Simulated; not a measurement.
# P started on a Si site in diamond Si, 64 atoms, charge −1

Computed with DFT, PBEsol, PAW, plane waves.

Command:

```sh
dft run in.yaml --threads 8 --pin off --max-ram 118750MiB --runs-dir r --events-out ev --progress --plain --backend cuda --devices 0,
```

The input less its lattice and atoms (starting moments on atoms near the defect: 2 μB in all):

```yaml
crystal:
  symmetry: { detect: false }
kpoints:
  mp_grid: { grid: [1, 1, 1], shift: [0.25, 0.25, 0.25] }
hamiltonian:
  xc: pbesol
total_charge: -1
magnetization:
  spin_polarized: true
scf:
  occupations: { method: fermi_dirac, width: 0.01 }
relax:
  f_tol: 0.03
  max_steps: 80
  escape_saddle: false
  adjacent_minimum: "off"
output:
  forces: true
  eigenvalues: true
  populations: true
  charged_corrections: { epsilon: 11.7 }
```

Start:

```xyz
64
Lattice="10.8656 0.0000 0.0000 0.0000 10.8656 0.0000 0.0000 0.0000 10.8656" Properties=species:S:1:pos:R:3 pbc="T T T"
Si   10.8582    0.0252   10.8604
Si    0.0025   10.8455    5.4520
Si   10.8576    5.4294   10.8559
Si    0.0007    5.4175    5.4303
Si    5.3978    0.0232    0.0053
Si    5.4161    0.0018    5.3935
Si    5.3941    5.4232   10.8615
Si    1.3789    1.3399    1.3735
Si    1.3517    1.3717    6.7940
Si    1.3732    6.7994    1.3710
Si    1.3535    6.7822    6.7874
Si    6.8192    1.3528    1.3597
Si    6.7819    1.3612    6.8136
Si    6.7691    6.7504    1.3475
Si    6.7818    6.7782    6.7632
Si    2.7251    2.7264   10.8528
Si    2.6947    2.6940    5.4428
Si    2.6940    8.1363    0.0073
Si    2.7375    8.1306    5.4031
Si    8.1237    2.7208   10.8516
Si    8.1560    2.7550    5.4320
Si    8.1764    8.1450   10.8539
Si    8.1638    8.1292    5.4210
Si    4.0354    4.0908    1.3801
Si    4.0353    4.0876    6.7963
Si    4.0974    9.5029    1.3673
Si    4.0957    9.4731    6.7691
Si    9.4927    4.0622    1.3656
Si    9.4900    4.0528    6.7875
Si    9.4954    9.4949    1.3043
Si    9.4962    9.5171    6.7771
Si    2.7261   10.8411    2.7412
Si    2.7667   10.8501    8.1499
Si    2.7067    5.4388    2.7061
Si    2.6723    5.4327    8.1626
Si    8.1191    0.0242    2.7107
Si    8.1482    0.0161    8.1756
Si    8.1635    5.4685    2.7006
Si    8.1491    5.4381    8.1515
Si    4.0742    1.4058    4.1189
Si    4.0572    1.3470    9.4768
Si    4.0706    6.7715    4.0673
Si    4.0435    6.7862    9.5312
Si    9.5362    1.3628    4.0815
Si    9.4913    1.3369    9.5006
Si    9.5053    6.8180    4.0725
Si    9.4963    6.8094    9.5046
Si   10.8607    2.6972    2.7312
Si    0.0183    2.7323    8.1487
Si    0.0024    8.1720    2.7159
Si    0.0038    8.1827    8.1542
Si    5.4358    2.7119    2.7269
Si    5.4550    2.7375    8.1440
Si    5.4195    8.1619    2.7181
Si    5.4328    8.1382    8.1881
Si    1.3322    4.0660    4.0722
Si    1.3854    4.0590    9.4953
Si    1.3415    9.4841    4.0498
Si    1.3485    9.5093    9.5008
Si    6.7869    4.0534    4.0812
Si    6.7453    4.0295    9.4955
Si    6.8136    9.5081    4.0994
Si    6.7825    9.4887    9.4790
P     5.4396    5.4779    5.4225
```

Steps:

```tsv
step	energy less the first (eV)	largest force component (eV/Å)
start	0.000	0.867
1	-0.522	0.314
2	-0.567	0.046
3	-0.567	0.014
```

A structure on the way, about -0.52 eV from the start:

```
Si P
1.0
    10.86558    0.00000    0.00000
     0.00000   10.86558    0.00000
     0.00000    0.00000   10.86558
Si P
63 1
Cartesian
  10.8542 10.8635 10.8603
  10.8517 10.8517 5.4235
  10.8505 5.4223 10.8541
  10.8583 5.4312 5.4300
  5.4151 10.8566 10.8575
  5.4274 10.8601 5.4264
  5.4190 5.4322 10.8649
  1.3579 1.3570 1.3643
  1.3674 1.3660 6.7887
  1.3718 6.7949 1.3772
  1.3568 6.7940 6.8024
  6.7948 1.3631 1.3719
  6.7992 1.3686 6.8018
  6.7968 6.7888 1.3557
  6.7686 6.7660 6.7683
  2.7109 2.7171 10.8506
  2.7167 2.7159 5.4160
  2.7080 8.1462 0.0033
  2.7252 8.1379 5.4337
  8.1382 2.7165 10.8633
  8.1559 2.7360 5.4391
  8.1566 8.1499 10.8531
  8.1337 8.1401 5.4120
  4.0622 4.0734 1.3607
  4.0583 4.0719 6.8216
  4.0814 9.4982 1.3726
  4.0682 9.5073 6.7912
  9.4891 4.0752 1.3696
  9.5060 4.0686 6.7953
  9.4968 9.4978 1.3472
  9.4915 9.5037 6.7892
  2.7140 10.8492 2.7184
  2.7262 10.8624 8.1571
  2.7232 5.4159 2.7220
  2.7102 5.4391 8.1577
  8.1412 0.0009 2.7062
  8.1499 0.0017 8.1531
  8.1496 5.4484 2.7199
  8.1357 5.4105 8.1401
  4.0737 1.3635 4.0851
  4.0710 1.3644 9.4933
  4.0779 6.8039 4.0747
  4.0684 6.8033 9.5177
  9.5019 1.3696 4.0717
  9.4997 1.3536 9.5054
  9.5040 6.8098 4.0726
  9.4906 6.8015 9.4937
  10.8480 2.7137 2.7171
  10.8642 2.7139 8.1435
  10.8634 8.1603 2.7209
  10.8557 8.1630 8.1490
  5.4184 2.7276 2.7311
  5.4484 2.7291 8.1497
  5.4356 8.1516 2.7174
  5.4170 8.1458 8.1424
  1.3435 4.0722 4.0695
  1.3679 4.0695 9.4919
  1.3644 9.4902 4.0709
  1.3563 9.5030 9.5048
  6.8139 4.0719 4.0759
  6.7768 4.0586 9.5118
  6.7993 9.5173 4.0713
  6.7944 9.4912 9.4849
  5.4113 5.4256 5.4144
```

End:

```xyz
64
Lattice="10.8656 0.0000 0.0000 0.0000 10.8656 0.0000 0.0000 0.0000 10.8656" Properties=species:S:1:pos:R:3 pbc="T T T"
Si   10.8567   10.8606   10.8605
Si   10.8453   10.8484    5.4165
Si   10.8455    5.4167   10.8488
Si   10.8643    5.4336    5.4332
Si    5.4142   10.8482   10.8484
Si    5.4304    0.0023    5.4334
Si    5.4301    5.4335    0.0027
Si    1.3596    1.3626    1.3624
Si    1.3592    1.3622    6.7918
Si    1.3594    6.7917    1.3630
Si    1.3686    6.8029    6.8023
Si    6.7889    1.3622    1.3628
Si    6.7999    1.3719    6.8020
Si    6.8002    6.8030    1.3713
Si    6.7689    6.7715    6.7716
Si    2.7138    2.7162   10.8522
Si    2.7162    2.7199    5.4172
Si    2.7106    8.1484   10.8627
Si    2.7265    8.1523    5.4360
Si    8.1448    2.7141   10.8627
Si    8.1500    2.7285    5.4356
Si    8.1480    8.1505   10.8575
Si    8.1327    8.1367    5.4087
Si    4.0693    4.0726    1.3583
Si    4.0679    4.0717    6.8144
Si    4.0707    9.4943    1.3703
Si    4.0710    9.5163    6.7987
Si    9.4904    4.0745    1.3701
Si    9.5123    4.0746    6.7985
Si    9.5034    9.5070    1.3634
Si    9.4903    9.4943    6.7996
Si    2.7138   10.8534    2.7169
Si    2.7107   10.8626    8.1485
Si    2.7172    5.4173    2.7204
Si    2.7258    5.4371    8.1534
Si    8.1456   10.8626    2.7141
Si    8.1477   10.8587    8.1505
Si    8.1502    5.4371    2.7289
Si    8.1335    5.4090    8.1367
Si    4.0702    1.3590    4.0726
Si    4.0716    1.3701    9.4937
Si    4.0710    6.8127    4.0723
Si    4.0719    6.7996    9.5160
Si    9.4914    1.3702    4.0731
Si    9.5035    1.3643    9.5068
Si    9.5130    6.7995    4.0745
Si    9.4917    6.7999    9.4937
Si   10.8496    2.7170    2.7158
Si   10.8592    2.7143    8.1479
Si   10.8593    8.1487    2.7137
Si   10.8548    8.1510    8.1499
Si    5.4146    2.7200    2.7194
Si    5.4338    2.7289    8.1525
Si    5.4340    8.1530    2.7285
Si    5.4063    8.1369    8.1358
Si    1.3551    4.0731    4.0725
Si    1.3671    4.0741    9.4941
Si    1.3676    9.4940    4.0738
Si    1.3598    9.5070    9.5069
Si    6.8113    4.0724    4.0710
Si    6.7957    4.0751    9.5160
Si    6.7956    9.5165    4.0739
Si    6.7974    9.4943    9.4939
P     5.4043    5.4069    5.4068
```

Self-consistency was reached.

Time: 6.8 s of wall time on one NVIDIA GB300 with 8 processor threads, on a host shared with other runs; peak host memory 1.9 GiB.

How much energy did the relaxation gain, and which atom moved most?

0.57 eV in 3 steps, from a start with small random displacements; atom 64 (P) moved 0.08 Å, the median atom 0.03 Å (drift of the whole cell removed).

The moment started at 2 μB and ended at 0.0 μB; no other spin state is shown. The program warned that the state may not be the lowest. The one k point has no symmetry partners, which can distort the end along one axis.
